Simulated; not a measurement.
All numbers below come from an electronic-structure code, DFT PBE, scalar-relativistic, plane waves, PAW. Settings: cutoff 420 eV, Γ-centred meshes spaced at most about 0.3 Å⁻¹, and about 0.25 Å⁻¹ or finer for metals (2π included), Gaussian smearing. No spin polarisation.

All energies are static (0 K, no zero-point motion).

Question: Order these relaxed structures of MgH5W by energy, lowest first, with the energy over the lowest of them.
1.

```
CELL_PARAMETERS angstrom
2.88990 0.00000 0.00000
0.00000 2.88990 0.00000
0.00000 0.00000 6.44147
ATOMIC_POSITIONS crystal
Mg 0.50000 0.50000 0.00000
H 0.00000 0.50000 0.31226
H 0.00000 0.50000 0.68774
H 0.50000 0.00000 0.31226
H 0.50000 0.00000 0.68774
H 0.00000 0.00000 0.00000
W 0.00000 0.00000 0.50000
```

2.

```
CELL_PARAMETERS angstrom
2.94135 0.00000 0.00000
0.00000 2.94135 0.00000
0.00000 0.00000 6.64012
ATOMIC_POSITIONS crystal
Mg 0.00000 0.00000 0.50000
H 0.00000 0.50000 0.18409
H 0.50000 0.00000 0.18409
H 0.00000 0.50000 0.81591
H 0.50000 0.00000 0.81591
H 0.50000 0.50000 0.00000
W 0.00000 0.00000 0.00000
```

3.

```
CELL_PARAMETERS angstrom
3.61684 0.00000 0.00000
-1.80842 3.13228 0.00000
0.00000 0.00000 7.26804
ATOMIC_POSITIONS crystal
Mg 0.00000 0.00000 0.50000
H 0.50000 0.00000 0.00000
H 0.00000 0.50000 0.00000
H 0.50000 0.50000 0.00000
H 0.00000 0.00000 0.75266
H 0.00000 0.00000 0.24734
W 0.00000 0.00000 0.00000
```

Answer: 1 (0 meV/atom), 2 (67 meV/atom), 3 (418 meV/atom). Forms: cell 1 P4/mmm; cell 2 P4/mmm; cell 3 P6/mmm. Counting H atoms around Mg and W (those within 1.25 times the shortest such distance or 1.15 times the sum of covalent radii; a plus sign parts nearer from farther groups; the shortest distance is added where it is long for a bond): cell 1 has Mg 4+8, W 8; cell 2 has Mg 8 from 2.6 Å, W 12; cell 3 has Mg 2, W 8. All come from invented guesses. Even the lowest of the cells shown lies +0.18 eV/atom against the elements.

These runs have no spin–orbit coupling, which can matter for W. With hydrogen, zero-point motion can shift such differences by 10 meV/atom or more. Cells relaxed within their symmetry can be saddle points. Some types were kept out of the candidates beforehand, so the set may lack a known form.
